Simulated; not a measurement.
# The perfect (6,0) SiC nanotube, part 2 of 3

What gap, if any, does the (6,0) SiC nanotube have, and how does it change under strain?

DFT PBE, plane waves, PAW; relaxation of a wire's period (the session's first sound run).

So far. Step 2 (Relaxation of atoms and period): The cell's length comes to 5.322 Å with spin left out.

## (3) The perfect wire

This step: DFT PBE, plane waves, PAW; bands of a perfect wire.

At the relaxed period the bands are computed along the axis; those that cross an energy going forward count the channels that a perfect wire would open there.

input.yaml reads:

```yaml
crystal:
  lattice:
    - [12.721, 0.0, 0.0]
    - [0.0, 12.721, 0.0]
    - [0.0, 0.0, 5.3221225351]
  atoms:
    - { symbol: Si, position: [0.731569794, 0.500010704, 0.999286143] }
    - { symbol: C, position: [0.257232994, 0.500010704, 0.334039334] }
    - { symbol: C, position: [0.37857723, 0.71033253, 0.334053661] }
    - { symbol: C, position: [0.37857723, 0.289688878, 0.334053661] }
    - { symbol: C, position: [0.621444178, 0.71033253, 0.334053661] }
    - { symbol: C, position: [0.621444178, 0.289688878, 0.334053661] }
    - { symbol: C, position: [0.742788415, 0.500010704, 0.334039334] }
    - { symbol: Si, position: [0.29938573, 0.615851118, 0.4992836] }
    - { symbol: Si, position: [0.29938573, 0.38417029, 0.4992836] }
    - { symbol: Si, position: [0.500010704, 0.731569794, 0.499286143] }
    - { symbol: Si, position: [0.500010704, 0.268451615, 0.499286143] }
    - { symbol: Si, position: [0.700635678, 0.615851118, 0.4992836] }
    - { symbol: Si, position: [0.700635678, 0.38417029, 0.4992836] }
    - { symbol: C, position: [0.289688878, 0.621444178, 0.834053661] }
    - { symbol: C, position: [0.289688878, 0.37857723, 0.834053661] }
    - { symbol: C, position: [0.500010704, 0.742788415, 0.834039334] }
    - { symbol: C, position: [0.500010704, 0.257232994, 0.834039334] }
    - { symbol: C, position: [0.71033253, 0.621444178, 0.834053661] }
    - { symbol: C, position: [0.71033253, 0.37857723, 0.834053661] }
    - { symbol: Si, position: [0.268451615, 0.500010704, 0.999286143] }
    - { symbol: Si, position: [0.38417029, 0.700635678, 0.9992836] }
    - { symbol: Si, position: [0.38417029, 0.29938573, 0.9992836] }
    - { symbol: Si, position: [0.615851118, 0.700635678, 0.9992836] }
    - { symbol: Si, position: [0.615851118, 0.29938573, 0.9992836] }
kpoints:
  mp_grid: { grid: [1, 1, 16] }
  band_path: { path: ["Γ", Z], npoints: 90 }
scf:
  occupations: { method: fermi_dirac, width: 0.05 }
hamiltonian:
  xc: pbe
output:
  dos: { e_range: [-5, 4] }
  write_potential: true
  write_density: true
  volumetric_format: npy
```

Started as:

```sh
$ dft run input.yaml --threads 4 --pin off --max-ram 16384MiB --backend cpu --events-out ev --progress --plain --runs-dir out
```

Numbers of over 12 decimals in the logs are rounded to 6 here.

What it wrote:

```text
[...]
Crystal: 24 atoms, lattice volume = 861.246 Å³
Basis set: ecut = 420 eV, 16849 PW (Γ)
Bands: 72, of which v1, the nominal top of the filled ones, is band 48 counted from 1 (47 counted from 0)
Symmetry: 8 space group operations
[...]
k-points: 9 of 16 (time reversal used)
[...]
SCF iter   1: F=—  HF=-10629.602652 eV  |F-HF|=—  |Δ(HF+E_count)|=         —  Δρ=2.82e-3  dr2=7.30e-2  ethr=1.77e-3  ⟨swp⟩=9.1  Hψ=3971  notcnv=0  defer=68
[...]
SCF iter   8: F=-10629.619187 eV  HF=-10629.619187 eV  |F-HF|=3.41e-9  |Δ(HF+E_count)|=   7.49e-8  Δρ=1.05e-6  dr2=9.81e-9  ethr=1.04e-10  ⟨swp⟩=2.6  Hψ=1705  notcnv=0
SCF 1 converged in 8 iterations: F = -10629.619187 eV  dr2 = 9.81e-9
[...]
NSCF: frozen V_eff on 91 k-points
WARN: The output density's exchange-correlation potential varies sharply where the density is thin. Do not read a vacuum level from v_tot or v_xc, or from such a field of the output density. On a cell that repeats whose density bears no net charge and no dipole along the vacuum's axis use v_es (v_loc + v_h of the components); under efield.dipole_correction with no amplitude use v_es + v_field, which holds any externa [...]
SCF converged after 8 iterations
Free energy (F): -10629.619187 eV
[...]
Internal energy: -10629.618985 eV  (E = F + TS)
E sigma→0 (E₀):  -10629.619086 eV
Entropy (-TS):   -0.000202 eV (-0.008 meV/atom)
Fermi energy:    -0.425036 eV
[...]
--- Band table (eV; the first three rows and the last of 9) ---
  k-point 0: bands = [... 44 lower, -1.4300, -1.4300, -0.8147, -0.8093, -0.0866, 0.9413, 0.9413, 1.6270, ... 20 higher]
  k-point 1: bands = [... 44 lower, -1.4243, -1.4243, -0.8503, -0.8449, -0.0250, 1.0046, 1.0046, 1.6586, ... 20 higher]
  k-point 2: bands = [... 44 lower, -1.4077, -1.4077, -0.9519, -0.9465, 0.1350, 1.1730, 1.1730, 1.7464, ... 20 higher]
  k-point 8: bands = [... 44 lower, -2.1166, -2.1166, -1.2688, -1.2688, 1.6767, 1.6767, 2.0906, 2.0906, ... 20 higher]
```

The job ended after 2.4 min (4 threads of Arm Neoverse V1, shared host; peak memory 3.7 GiB; 9.6 min of CPU time).

Numbers from this step:

```yaml
energy_at_zero_smearing: -10629.6191 eV
band_gap: 0.7227 eV
```

The electronic bands at the labelled points (eV, zero at the Fermi level; v1 is the highest filled band, c1 the lowest empty one):

```
  point     v4     v3     v2     v1    c1    c2    c3    c4
      Γ  -1.00  -1.00  -0.39  -0.38  0.34  1.37  1.37  2.05
halfway  -0.93  -0.93  -0.87  -0.87  1.02  2.09  2.09  2.44
      Z  -1.69  -1.69  -0.84  -0.84  2.10  2.10  2.52  2.52
```

The gap is 0.723 eV, with spin left out.

On this path the gap is direct, 0.72 eV, with the valence top at Γ and the conduction bottom at Γ.

## (4) Strain along the wire, period over the relaxed period 0.96, k-mesh 1×1×12

This step: DFT PBE, plane waves, PAW; relaxation at a fixed period.

The period is set to 0.96 times the relaxed one and the atoms relax within it: strain changes bond lengths and angles, which shifts the bands against each other. Against the first PBE run of this kind, the mesh along the wire has 12 points against 16.

The cell differs from the one that the last finished run ended in (c 5.322 → 5.109 Å).

input.yaml, as its differences from that of step 3:

```diff
@@ -4,3 +4,3 @@
     - [0.0, 12.721, 0.0]
-    - [0.0, 0.0, 5.3221225351]
+    - [0.0, 0.0, 5.1092376337]
   atoms:
@@ -31,3 +31,3 @@
 kpoints:
-  mp_grid: { grid: [1, 1, 16] }
+  mp_grid: { grid: [1, 1, 12] }
   band_path: { path: ["Γ", Z], npoints: 90 }
@@ -37,6 +37,6 @@
   xc: pbe
+relax:
+  max_steps: 40
+  f_tol: 0.02
 output:
-  dos: { e_range: [-5, 4] }
-  write_potential: true
-  write_density: true
-  volumetric_format: npy
+  stress: true
```

What it wrote:

```text
Warning: output.stress: scf.convergence.dr2_threshold = 1e-7 eV (the SCF's general default) is looser than the 2.4e-9 eV advised for a printed stress (1e-10 eV for each atom of the cell: 24). What an SCF threshold leaves in a stress goes as its square root, and in the free energy as the threshold itself, and one threshold admits the most on a small cell: [figures from the program's tests cut] Every solve of this run  [...]
[...]
Crystal: 24 atoms, lattice volume = 826.796 Å³
Basis set: ecut = 420 eV, 16233 PW (Γ), exchange–correlation on 180×180×72 points (8 copies of the dense FFT grid, shifted against one another)
Bands: 72, of which v1, the nominal top of the filled ones, is band 48 counted from 1 (47 counted from 0)
Symmetry: 8 space group operations
[...]
k-points: 7 of 12 (time reversal used)
[...]
SCF iter   1: F=—  HF=-10628.572697 eV  |F-HF|=—  |Δ(HF+E_count)|=         —  Δρ=2.96e-3  dr2=7.36e-2  ethr=1.77e-3  ⟨swp⟩=9.4  Hψ=3228  notcnv=0  defer=57
[...]
SCF iter   6: F=-10628.590380 eV  HF=-10628.590380 eV  |F-HF|=1.28e-8  |Δ(HF+E_count)|=   1.59e-6  Δρ=9.02e-6  dr2=7.62e-7  ethr=1.04e-8  ⟨swp⟩=5.0  Hψ=1718  notcnv=0
SCF 1 converged in 6 iterations: F = -10628.590380 eV  dr2 = 7.62e-7
[...]
relax step   1: F+E_penalty+E_count = -10628.59037960 eV  Δ(F+E_penalty+E_count) = +0.000e0 eV  max|allowed force component| = 9.825e-1 eV/Å  Δτ_max = 0.0000 Å  (6 SCF iters, dr2 threshold 1.00e-5 eV, accepted)
[...]
SCF iter   5: F=-10628.796764 eV  HF=-10628.796772 eV  |F-HF|=7.89e-6  |Δ(HF+E_count)|=   2.41e-5  Δρ=3.80e-5  dr2=1.52e-5  ethr=6.28e-8  ⟨swp⟩=5.0  Hψ=1675  notcnv=0
SCF 2 converged in 5 iterations: F = -10628.796764 eV  dr2 = 1.52e-5
[...]
relax step   2: F+E_penalty+E_count = -10628.79676402 eV  Δ(F+E_penalty+E_count) = -2.064e-1 eV  max|allowed force component| = 5.791e-1 eV/Å  Δτ_max = 0.0278 Å  (5 SCF iters, dr2 threshold 6.03e-5 eV, accepted)
SCF iter   1: F=—  HF=-10628.929285 eV  |F-HF|=—  |Δ(HF+E_count)|=         —  Δρ=3.16e-3  dr2=1.26e-1  ethr=9.85e-4  ⟨swp⟩=4.6  Hψ=1075  notcnv=0  defer=124
[...]
SCF iter   5: F=-10628.891572 eV  HF=-10628.891575 eV  |F-HF|=3.80e-6  |Δ(HF+E_count)|=   1.10e-5  Δρ=3.48e-5  dr2=1.31e-5  ethr=2.18e-8  ⟨swp⟩=5.0  Hψ=1835  notcnv=0
SCF 3 converged in 5 iterations: F = -10628.891572 eV  dr2 = 1.31e-5
[...]
relax step   3: F+E_penalty+E_count = -10628.89157165 eV  Δ(F+E_penalty+E_count) = -9.481e-2 eV  max|allowed force component| = 3.246e-2 eV/Å  Δτ_max = 0.0269 Å  (5 SCF iters, dr2 threshold 2.10e-5 eV, accepted)
SCF iter   1: F=—  HF=-10628.892859 eV  |F-HF|=—  |Δ(HF+E_count)|=         —  Δρ=4.84e-4  dr2=4.16e-3  ethr=3.15e-5  ⟨swp⟩=2.6  Hψ=948  notcnv=0  defer=123
[...]
SCF iter   6: F=-10628.892205 eV  HF=-10628.892205 eV  |F-HF|=8.97e-10  |Δ(HF+E_count)|=   8.61e-8  Δρ=9.71e-7  dr2=9.42e-9  ethr=1.04e-10  ⟨swp⟩=4.1  Hψ=1542  notcnv=0
SCF 4 converged in 6 iterations: F = -10628.892205 eV  dr2 = 9.42e-9
[...]
relax step   4: F+E_penalty+E_count = -10628.89220513 eV  Δ(F+E_penalty+E_count) = -6.335e-4 eV  max|allowed force component| = 1.123e-2 eV/Å  Δτ_max = 0.0046 Å  (6 SCF iters, accepted)
[...]
the band table was solved once a step of the walk had ended and its energy, with any forces and stress, was formed, with the checks that follow a solve (3698 applications of the Hamiltonian). They found nothing against the state; the energy, forces and stress were not computed again (output.eigenvalues in the input reference)
[...]
SCF converged after 6 iterations
Free energy (F): -10628.892205 eV
[...]
Internal energy: -10628.892136 eV  (E = F + TS)
E sigma→0 (E₀):  -10628.892170 eV
Entropy (-TS):   -0.000069 eV (-0.003 meV/atom)
Fermi energy:    -0.257348 eV
[...]
--- Forces (eV/Å), atoms counted from 1 ---
  atom   1  Si     0.00643750     0.00000000    -0.01058284
  atom   2  C      0.01123476     0.00000000     0.00928273
  atom   3  C      0.00608075    -0.01010107     0.01094583
  atom   4  C      0.00608075     0.01010107     0.01094583
  atom   5  C     -0.00608075    -0.01010107     0.01094583
  atom   6  C     -0.00608075     0.01010107     0.01094583
  atom   7  C     -0.01123476     0.00000000     0.00928273
  atom   8  Si    -0.00735843     0.00500502    -0.01031631
  atom   9  Si    -0.00735843    -0.00500502    -0.01031631
  atom  10  Si    -0.00000000     0.00643750    -0.01058284
  atom  11  Si    -0.00000000    -0.00643750    -0.01058284
  atom  12  Si     0.00735843     0.00500502    -0.01031631
  atom  13  Si     0.00735843    -0.00500502    -0.01031631
  atom  14  C      0.01010107    -0.00608075     0.01094583
  atom  15  C      0.01010107     0.00608075     0.01094583
  atom  16  C     -0.00000000    -0.01123476     0.00928273
  atom  17  C     -0.00000000     0.01123476     0.00928273
  atom  18  C     -0.01010107    -0.00608075     0.01094583
  atom  19  C     -0.01010107     0.00608075     0.01094583
  atom  20  Si    -0.00643750     0.00000000    -0.01058284
  atom  21  Si    -0.00500502     0.00735843    -0.01031631
  atom  22  Si    -0.00500502    -0.00735843    -0.01031631
  atom  23  Si     0.00500502     0.00735843    -0.01031631
  atom  24  Si     0.00500502    -0.00735843    -0.01031631
  max |Σ_I F_I| component: 1.64e-4 eV/Å
--- Stress (GPa, compression-positive) ---
       -0.017877       0.000000      -0.000000
        0.000000      -0.017877       0.000000
       -0.000000       0.000000       6.766635
  P = ⅓ Tr σ = 2.2436 GPa (22.436 kbar)
--- Band table (eV; the first three rows and the last of 7) ---
  k-point 0: bands = [... 44 lower, -1.2667, -1.2667, -0.7091, -0.7019, 0.1503, 1.1895, 1.1895, 1.7704, ... 20 higher]
  k-point 1: bands = [... 44 lower, -1.3870, -1.3870, -0.7696, -0.7626, 0.2269, 1.2821, 1.2821, 1.8229, ... 20 higher]
  k-point 2: bands = [... 44 lower, -1.4026, -1.4026, -0.9398, -0.9331, 0.4197, 1.5114, 1.5114, 1.9635, ... 20 higher]
  k-point 6: bands = [... 44 lower, -2.0409, -2.0409, -1.2396, -1.2396, 1.7633, 1.7633, 2.3037, 2.3037, ... 20 higher]
--- Relaxed structure (4 steps of the walk, 4 accepted, 0 SCFs on fresh bases) ---
  F+E_penalty+E_count = -10628.89220513 eV   max|allowed force component| = 1.123e-2 eV/Å
  atoms:
    - { symbol: Si, position: [0.734234, 0.500011, 0.995755] }
    - { symbol: C, position: [0.252832, 0.500011, 0.337570] }
    - { symbol: C, position: [0.376377, 0.714157, 0.337569] }
    - { symbol: C, position: [0.376377, 0.285865, 0.337569] }
    - { symbol: C, position: [0.623645, 0.714157, 0.337569] }
    - { symbol: C, position: [0.623645, 0.285865, 0.337569] }
    - { symbol: C, position: [0.747189, 0.500011, 0.337570] }
    - { symbol: Si, position: [0.297153, 0.617146, 0.495769] }
    - { symbol: Si, position: [0.297153, 0.382875, 0.495769] }
    - { symbol: Si, position: [0.500011, 0.734234, 0.495755] }
    - { symbol: Si, position: [0.500011, 0.265787, 0.495755] }
    - { symbol: Si, position: [0.702869, 0.617146, 0.495769] }
    - { symbol: Si, position: [0.702869, 0.382875, 0.495769] }
    - { symbol: C, position: [0.285865, 0.623645, 0.837569] }
    - { symbol: C, position: [0.285865, 0.376377, 0.837569] }
    - { symbol: C, position: [0.500011, 0.747189, 0.837570] }
    - { symbol: C, position: [0.500011, 0.252832, 0.837570] }
    - { symbol: C, position: [0.714157, 0.623645, 0.837569] }
    - { symbol: C, position: [0.714157, 0.376377, 0.837569] }
    - { symbol: Si, position: [0.265787, 0.500011, 0.995755] }
    - { symbol: Si, position: [0.382875, 0.702869, 0.995769] }
    - { symbol: Si, position: [0.382875, 0.297153, 0.995769] }
    - { symbol: Si, position: [0.617146, 0.702869, 0.995769] }
    - { symbol: Si, position: [0.617146, 0.297153, 0.995769] }
```

Run time: 2.6 min. Hardware: 4 threads; peak memory 3.6 GiB.

The steps of the relaxation:

```
step  energy less that of the first step (eV)  largest force component (eV/Å)
   1                                   0.0000                          0.9825
   2                                  -0.2064                          0.5791
   3                                  -0.3012                          0.0325
   4                                  -0.3018                          0.0112
```

Forces are held to the 8 operations that the run works with; a distortion that breaks them can't arise in this run.

The atoms that moved most (Å):

```
atom      dx      dy     dz  length
 C18   0.049   0.028  0.018   0.059
  C5   0.028   0.049  0.018   0.059
 C19   0.049  -0.028  0.018   0.059
  C3  -0.028   0.049  0.018   0.059
 C14  -0.049   0.028  0.018   0.059
  C6   0.028  -0.049  0.018   0.059
 C15  -0.049  -0.028  0.018   0.059
  C4  -0.028  -0.049  0.018   0.059
```

Final coordinates:

```xyz
24
Lattice="12.7210 0.0000 0.0000 0.0000 12.7210 0.0000 0.0000 0.0000 5.1092" Properties=species:S:1:pos:R:3
Si    9.3402    6.3606    5.0875
C     3.2163    6.3606    1.7247
C     4.7879    9.0848    1.7247
C     4.7879    3.6365    1.7247
C     7.9334    9.0848    1.7247
C     7.9334    3.6365    1.7247
C     9.5050    6.3606    1.7247
Si    3.7801    7.8507    2.5330
Si    3.7801    4.8706    2.5330
Si    6.3606    9.3402    2.5329
Si    6.3606    3.3811    2.5329
Si    8.9412    7.8507    2.5330
Si    8.9412    4.8706    2.5330
C     3.6365    7.9334    4.2793
C     3.6365    4.7879    4.2793
C     6.3606    9.5050    4.2793
C     6.3606    3.2163    4.2793
C     9.0848    7.9334    4.2793
C     9.0848    4.7879    4.2793
Si    3.3811    6.3606    5.0875
Si    4.8706    8.9412    5.0876
Si    4.8706    3.7801    5.0876
Si    7.8507    8.9412    5.0876
Si    7.8507    3.7801    5.0876
```

Numbers from this step:

* band gap: 0.8523 eV

The electronic bands at the labelled points (eV, zero at the Fermi level; v1 is the highest filled band, c1 the lowest empty one):

```
  point     v4     v3     v2     v1    c1    c2    c3    c4
      Γ  -1.01  -1.01  -0.45  -0.44  0.41  1.45  1.45  2.03
halfway  -1.09  -1.09  -0.93  -0.93  0.94  2.06  2.06  2.41
      Z  -1.78  -1.78  -0.98  -0.98  2.02  2.02  2.56  2.56
```

The gap is 0.852 eV, against 0.723 eV under PBE at the relaxed period.

## (5) Strain along the wire, period over the relaxed period 0.98, k-mesh 1×1×12

The period is set to 0.98 times the relaxed one and the atoms relax within it: strain changes bond lengths and angles, which shifts the bands against each other. Against the first PBE run of this kind, the mesh along the wire has 12 points against 16.

The cell differs from the one that the last finished run ended in (c 5.109 → 5.216 Å).

input.yaml, as its differences from that of step 4:

```diff
@@ -4,3 +4,3 @@
     - [0.0, 12.721, 0.0]
-    - [0.0, 0.0, 5.1092376337]
+    - [0.0, 0.0, 5.2156800844]
   atoms:
```

What it wrote:

```text
[...]
Crystal: 24 atoms, lattice volume = 844.021 Å³
Basis set: ecut = 420 eV, 16513 PW (Γ), exchange–correlation on 180×180×72 points (8 copies of the dense FFT grid, shifted against one another)
Bands: 72, of which v1, the nominal top of the filled ones, is band 48 counted from 1 (47 counted from 0)
Symmetry: 8 space group operations
[...]
- { symbol: C, position: [0.500011, 0.255253, 0.835651] }
    - { symbol: C, position: [0.712048, 0.622432, 0.835677] }
    - { symbol: C, position: [0.712048, 0.377589, 0.835677] }
    - { symbol: Si, position: [0.267182, 0.500011, 0.997667] }
    - { symbol: Si, position: [0.383538, 0.701726, 0.997664] }
    - { symbol: Si, position: [0.383538, 0.298295, 0.997664] }
    - { symbol: Si, position: [0.616483, 0.701726, 0.997664] }
    - { symbol: Si, position: [0.616483, 0.298295, 0.997664] }
[key lines of the parts left out:]
SCF converged after 4 iterations
Free energy (F): -10629.438226 eV
Fermi energy:    -0.337795 eV
P = ⅓ Tr σ = 1.1404 GPa (11.404 kbar)
```

Run time: 2.6 min. Hardware: 4 threads; peak memory 3.7 GiB; 10 min of CPU time.

Relaxation path:

```
step  energy less that of the first step (eV)  largest force component (eV/Å)
   1                                   0.0000                          0.4101
   2                                  -0.0439                          0.2414
   3                                  -0.0621                          0.0080
   4                                  -0.0621                          0.0081
```

Forces are held to the 8 operations that the run works with; a distortion that breaks them can't arise in this run.

The atoms that moved most (Å):

```
atom      dx      dy     dz  length
  C5   0.013   0.022  0.008   0.027
 C18   0.022   0.013  0.008   0.027
 C19   0.022  -0.013  0.008   0.027
  C3  -0.013   0.022  0.008   0.027
  C6   0.013  -0.022  0.008   0.027
 C14  -0.022   0.013  0.008   0.027
 C15  -0.022  -0.013  0.008   0.027
  C4  -0.013  -0.022  0.008   0.027
```

Final coordinates:

```xyz
24
Lattice="12.7210 0.0000 0.0000 0.0000 12.7210 0.0000 0.0000 0.0000 5.2157" Properties=species:S:1:pos:R:3
Si    9.3225    6.3606    5.2035
C     3.2471    6.3606    1.7506
C     4.8033    9.0580    1.7508
C     4.8033    3.6633    1.7508
C     7.9180    9.0580    1.7508
C     7.9180    3.6633    1.7508
C     9.4742    6.3606    1.7506
Si    3.7946    7.8423    2.5957
Si    3.7946    4.8790    2.5957
Si    6.3606    9.3225    2.5957
Si    6.3606    3.3988    2.5957
Si    8.9267    7.8423    2.5957
Si    8.9267    4.8790    2.5957
C     3.6633    7.9180    4.3586
C     3.6633    4.8033    4.3586
C     6.3606    9.4742    4.3585
C     6.3606    3.2471    4.3585
C     9.0580    7.9180    4.3586
C     9.0580    4.8033    4.3586
Si    3.3988    6.3606    5.2035
Si    4.8790    8.9267    5.2035
Si    4.8790    3.7946    5.2035
Si    7.8423    8.9267    5.2035
Si    7.8423    3.7946    5.2035
```

Electronic bands along the path, in eV, zero at the Fermi level; v1 is the highest filled band, c1 the lowest empty one:

```
  point     v4     v3     v2     v1    c1    c2    c3    c4
      Γ  -1.04  -1.04  -0.42  -0.42  0.37  1.41  1.41  2.05
halfway  -1.01  -1.01  -0.91  -0.90  0.99  2.08  2.08  2.43
      Z  -1.74  -1.74  -0.92  -0.92  2.06  2.06  2.54  2.54
```

The gap is 0.790 eV, against 0.723 eV under PBE at the relaxed period.

[end of part 2 of 3]

[Logs are printed without paths, hosts, clocks, repeated set-up lines and the standing remarks that a program may print on its own settings, such as how far it seeks lower states.]

[Hosts, paths, dates, database ids (printed as entryN), source tags and the programs' standing remarks are cut or masked in the printed files.]
